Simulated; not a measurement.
YSb: modes against the lattice constant

Computed with an electronic-structure code, DFT PBE+D3(BJ), scalar-relativistic, plane waves, PAW. Settings: 420 eV plane-wave cutoff, Γ-centred 12×12×12 mesh, Fermi-Dirac smearing of 0.15 eV. No spin polarisation. Phonons by linear response, acoustic sum rule imposed.

The cell is fixed (symmetry leaves no force on the atoms) and stands under 3.5 GPa:
```cif
data_structure
_symmetry_space_group_name_H-M 'P 1'
_symmetry_Int_Tables_number 1
_cell_length_a 4.2599
_cell_length_b 4.2599
_cell_length_c 4.2599
_cell_angle_alpha 60.000
_cell_angle_beta 60.000
_cell_angle_gamma 60.000
_cell_volume 54.66
loop_
_atom_site_label
_atom_site_type_symbol
_atom_site_fract_x
_atom_site_fract_y
_atom_site_fract_z
_atom_site_occupancy
Y1 Y 0.00000 0.00000 0.00000 1
Sb1 Sb 0.50000 0.50000 0.50000 1
```

The cell is the ideal cubic rocksalt prototype; whether it is the stable structure of this composition wasn't checked. In a metal, frequencies and elastic constants depend on the k mesh and the smearing, soft modes and shear constants most.

Q: How do the optical zone-centre modes (counted from the lowest optical one, degenerate ones once; i marks imaginary ones) of this metal change over a = 6.024 and 6.128 Å?

A:
```tsv
a (Å)	6.024	6.128
pressure (GPa)	3.5	-0.1
mode 1 (cm⁻¹)	188	171
```

Cost: 2 runs of about 3.1 core-minutes in all, on Intel Xeon Processor @ 2.50GHz (Skylake/Cascade Lake) (shared hosts).